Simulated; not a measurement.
# CuF: how the settings move a single-point run

Question: which choices in the input matter for CuF? The cell is built on a prototype (zincblende) and needn't be the phase found in nature.

Computed with an electronic-structure code (reference: DFT, PBE, plane waves, PAW, unless a step's input says otherwise).

2 further runs of the same task are left out: 1 for a known fault of the program, 1 that didn't finish.

**1. The system as given**

The structure is cubic, space group F-43m (No. 216). Conventional cell: a = 4.780 Å, b = 4.780 Å, c = 4.780 Å, α = 90.00°, β = 90.00°, γ = 90.00°. Around Cu (site symmetry -43m) lie 4 F at 2.07 Å. Around F (site symmetry -43m) lie 4 Cu at 2.07 Å.

Coordinates:

```xyz
2
Lattice="0.0000 2.3899 2.3899 2.3899 0.0000 2.3899 2.3899 2.3899 0.0000" Properties=species:S:1:pos:R:3 pbc="T T T"
Cu    0.0000    0.0000    0.0000
F     1.1950    1.1950    1.1950
```

**2. Reference**

input.yaml

```yaml
crystal:
  lattice:
    - [0.0, 2.3899233603, 2.3899233603]
    - [2.3899233603, 0.0, 2.3899233603]
    - [2.3899233603, 2.3899233603, 0.0]
  atoms:
    - { symbol: Cu, position: [0.0, 0.0, 0.0] }
    - { symbol: F, position: [0.25, 0.25, 0.25] }
kpoints:
  mp_grid: { grid: [6, 6, 6] }
hamiltonian:
  xc: pbe
scf:
  occupations: { method: fermi_dirac, width: 0.02 }
  n_extra_bands: 4
output:
  forces: true
  stress: true
  eigenvalues: true
  write_density: true
  write_potential: true
  elf: true
  volumetric_format: npy
```

Run with:

```sh
> dft run input.yaml --threads 4 --pin off --max-ram 3686MiB --backend cpu --events-out ev --progress --plain --runs-dir out
```

From the output:

```text
[...]
Basis set: ecut = 420 eV, 531 PW (Γ), exchange–correlation on 48×48×48 points (8 copies of the dense FFT grid, shifted against one another)
[...]
k-points: 16 of 216 (time reversal used)
[...]
SCF iter   1: F=—  HF=-7432.290637 eV  |F-HF|=—  |Δ(HF+E_count)|=         —  Δρ=8.23e-3  dr2=1.29e-2  ethr=1.77e-3  ⟨swp⟩=4.9  Hψ=1226  notcnv=0
preconditioner: auto → LDOS  [metal: Δε(μ)=0.038 eV  Ē_g=13.423 eV  σ=0.020 eV  W_gap=0.39  n_scr=14 (ndim 8)  ℏωp=30.2 eV  f_vac=0.158  D(μ)=3.95/eV (n_scr^D=58)  β→1.0]
SCF iter   2: F=—  HF=-7432.290654 eV  |F-HF|=—  |Δ(HF+E_count)|=   1.67e-5  Δρ=5.45e-3  dr2=5.28e-3  ethr=4.96e-5  ⟨swp⟩=2.2  Hψ=585  notcnv=0
[...]
SCF iter   7: F=—  HF=-7432.289155 eV  |F-HF|=—  |Δ(HF+E_count)|=   1.16e-4  Δρ=5.12e-5  dr2=6.41e-7  ethr=9.49e-8  ⟨swp⟩=2.6  Hψ=398  notcnv=0
SCF iter   8: F=-7432.289155 eV  HF=-7432.289155 eV  |F-HF|=9.11e-9  |Δ(HF+E_count)|=   2.73e-7  Δρ=5.33e-6  dr2=7.23e-9  ethr=3.85e-10  ⟨swp⟩=5.9  Hψ=1618  notcnv=0
[...]
SCF converged after 8 iterations
Free energy (F): -7432.289155 eV
[...]
E sigma→0 (E₀):  -7432.286641 eV
[...]
Fermi energy:    7.887389 eV
[...]
  P = ⅓ Tr σ = 4.2696 GPa (42.696 kbar)
[...]
```

It took 0.49 s on 4 threads of Arm Neoverse V1, shared host; peak memory 0.29 GiB.

**3. Changing settings: ecutwfc 600**

Changes to input.yaml since step 2:

```diff
@@ -19,5 +19,3 @@
   eigenvalues: true
-  write_density: true
-  write_potential: true
-  elf: true
-  volumetric_format: npy
+basis:
+  ecutwfc: 600
```

Run with:

```sh
> dft run input.yaml --threads 4 --pin off --max-ram 3686MiB --backend cpu --events-out ev --progress --plain --runs-dir out
```

Output, shortened:

```text
Warning: RAYON_NUM_THREADS=4 ignored (pool sized by the plan → 4); use --threads N
scf.n_extra_bands = 4 over 13 filled bands (N_el = 26.0): the run solves 17 bands
[...]
Pseudopotentials: kind: paw
Pseudopotential: Cu, paw, valence charge 19, recommended cutoff 420 eV (normal), Cu.paw
Pseudopotential: F, paw, valence charge 7, recommended cutoff 420 eV (normal), F.paw
Functional definition: PBE
[...]
Crystal: 2 atoms, lattice volume = 27.301 Å³
Basis set: ecut = 600 eV, 941 PW (Γ), exchange–correlation on 60×60×60 points (8 copies of the dense FFT grid, shifted against one another)
Bands: 17, of which v1, the nominal top of the filled ones, is band 13 counted from 1 (12 counted from 0)
Symmetry: 24 space group operations
Space group: F-43m (ITA 216), of the structure as read, at distance tolerance 3.0e-5 Å
k-points: 16 of 216 (time reversal used)
[...]
SCF iter   1: F=—  HF=-7432.300888 eV  |F-HF|=—  |Δ(HF+E_count)|=         —  Δρ=8.05e-3  dr2=1.21e-2  ethr=1.77e-3  ⟨swp⟩=5.0  Hψ=1226  notcnv=0
[...]
SCF iter   8: F=-7432.299571 eV  HF=-7432.299571 eV  |F-HF|=1.24e-9  |Δ(HF+E_count)|=   1.26e-7  Δρ=4.72e-6  dr2=4.66e-9  ethr=3.85e-10  ⟨swp⟩=5.0  Hψ=1153  notcnv=0
[...]
SCF converged after 8 iterations
Free energy (F): -7432.299571 eV
[...]
E sigma→0 (E₀):  -7432.297057 eV
Entropy (-TS):   -0.005028 eV (-2.514 meV/atom)
Fermi energy:    7.885923 eV
[...]
--- Forces (eV/Å), atoms counted from 1 ---
  atom   1  Cu    -0.00000000     0.00000000     0.00000000
  atom   2  F      0.00000000    -0.00000000     0.00000000
[...]
--- Stress (GPa, compression-positive) ---
        4.251757      -0.000000      -0.000000
       -0.000000       4.251757       0.000000
       -0.000000       0.000000       4.251757
  P = ⅓ Tr σ = 4.2518 GPa (42.518 kbar)
--- Band table (eV; the first three rows and the last of 16) ---
  k-point 0: bands = ["-102.7275", "-60.1646", "-60.1646", "-60.1646", "-16.7331", "1.6834", "1.6834", "1.6834", "6.4257", "6.9960", "6.9960", "7.9149", "7.9149", "7.9149", "20.7665", "20.7665", "20.7665"]
[...]
```

Wall time 0.52 s (4 threads of Arm Neoverse V1, shared host); peak memory 0.31 GiB.

Changing the cutoff moves the energy by -5.2 meV/atom. More plane waves (600 against 420 eV) lower the energy, so the reference carries about that much basis error.

**4. Changed: xc pbesol**

Changes to input.yaml since step 2:

```diff
@@ -11,3 +11,3 @@
 hamiltonian:
-  xc: pbe
+  xc: pbesol
 scf:
@@ -19,5 +19 @@
   eigenvalues: true
-  write_density: true
-  write_potential: true
-  elf: true
-  volumetric_format: npy
```

Run with:

```sh
> dft run input.yaml --threads 4 --pin off --max-ram 3686MiB --backend cpu --events-out ev --progress --plain --runs-dir out
```

Output, shortened:

```text
Warning: RAYON_NUM_THREADS=4 ignored (pool sized by the plan → 4); use --threads N
scf.n_extra_bands = 4 over 13 filled bands (N_el = 26.0): the run solves 17 bands
[...]
[... 3 set-up lines as earlier in the session ...]
Functional definition: PBEsol
[...]
Crystal: 2 atoms, lattice volume = 27.301 Å³
Basis set: ecut = 420 eV, 531 PW (Γ), exchange–correlation on 48×48×48 points (8 copies of the dense FFT grid, shifted against one another)
Bands: 17, of which v1, the nominal top of the filled ones, is band 13 counted from 1 (12 counted from 0)
[... 2 set-up lines as earlier in the session ...]
k-points: 16 of 216 (time reversal used)
[...]
SCF iter   1: F=—  HF=-7387.832923 eV  |F-HF|=—  |Δ(HF+E_count)|=         —  Δρ=2.55e-2  dr2=1.07e-1  ethr=1.77e-3  ⟨swp⟩=5.2  Hψ=1226  notcnv=0
[...]
SCF iter   9: F=-7387.808734 eV  HF=-7387.808734 eV  |F-HF|=8.19e-8  |Δ(HF+E_count)|=   8.82e-8  Δρ=2.39e-5  dr2=9.87e-8  ethr=3.85e-10  ⟨swp⟩=3.2  Hψ=992  notcnv=0
[...]
SCF converged after 9 iterations
Free energy (F): -7387.808734 eV
[...]
E sigma→0 (E₀):  -7387.806264 eV
Entropy (-TS):   -0.004939 eV (-2.470 meV/atom)
Fermi energy:    7.693045 eV
[...]
--- Forces (eV/Å), atoms counted from 1 ---
  atom   1  Cu    -0.00000000     0.00000000     0.00000000
  atom   2  F      0.00000000    -0.00000000     0.00000000
[...]
--- Stress (GPa, compression-positive) ---
       -0.931358       0.000000      -0.000000
       -0.000000      -0.931358       0.000000
       -0.000000       0.000000      -0.931358
  P = ⅓ Tr σ = -0.9314 GPa (-9.314 kbar)
--- Band table (eV; the first three rows and the last of 16) ---
  k-point 0: bands = ["-102.6177", "-60.2045", "-60.2045", "-60.2045", "-16.7712", "1.5084", "1.5084", "1.5084", "6.1610", "6.7978", "6.7978", "7.7261", "7.7261", "7.7261", "20.4913", "20.4914", "20.4914"]
[...]
```

Wall time 0.47 s (4 threads of Arm Neoverse V1, shared host); peak memory 0.28 GiB.

A change of functional puts the total energy on another scale; the pressure goes from 4.3 to -0.9 GPa. At this fixed cell a lower pressure means that this functional prefers a smaller volume than the reference.

**5. All runs together**

| run | ending | energy change | pressure (GPa) | gap (eV) | force (eV/Å) | cycles | time |
| --- | --- | --- | --- | --- | --- | --- | --- |
| reference | converged | 0 | 4.3 | 0.00 | 0.00 | 8 | 0.49 s |
| 1: ecutwfc 600 | converged | -5.2 meV/atom | 4.3 | 0.00 | 0.00 | 8 | 0.52 s |
| 2: xc pbesol | converged | not comparable | -0.9 | 0.00 | 0.00 | 9 | 0.47 s |

Times don't compare one to one where runs were asked for different outputs or read a saved state (see the inputs); cycles may leave out searches for a lower state.

Residual by cycle in the longest SCF loop of each run; runs are numbered as in the table. The quantity is the density residual dr2, in eV.

```csv
cycle,reference,run 1,run 2
1,0.0129,0.0121,0.107
2,0.00528,0.00658,0.347
3,0.00872,0.00296,0.0145
4,0.00476,0.00233,0.00459
5,1.5e-4,3.2e-4,5.7e-4
6,2.5e-5,4.6e-6,3.2e-4
7,6.4e-7,1.3e-7,2.7e-5
8,7.2e-9,4.7e-9,9.6e-7
9,-,-,9.9e-8
```

**Reading.** «ecutwfc 600» moves the energy by -5.2 meV/atom. The pressure spans -0.9 to 4.3 GPa over the reference and the converged variants.
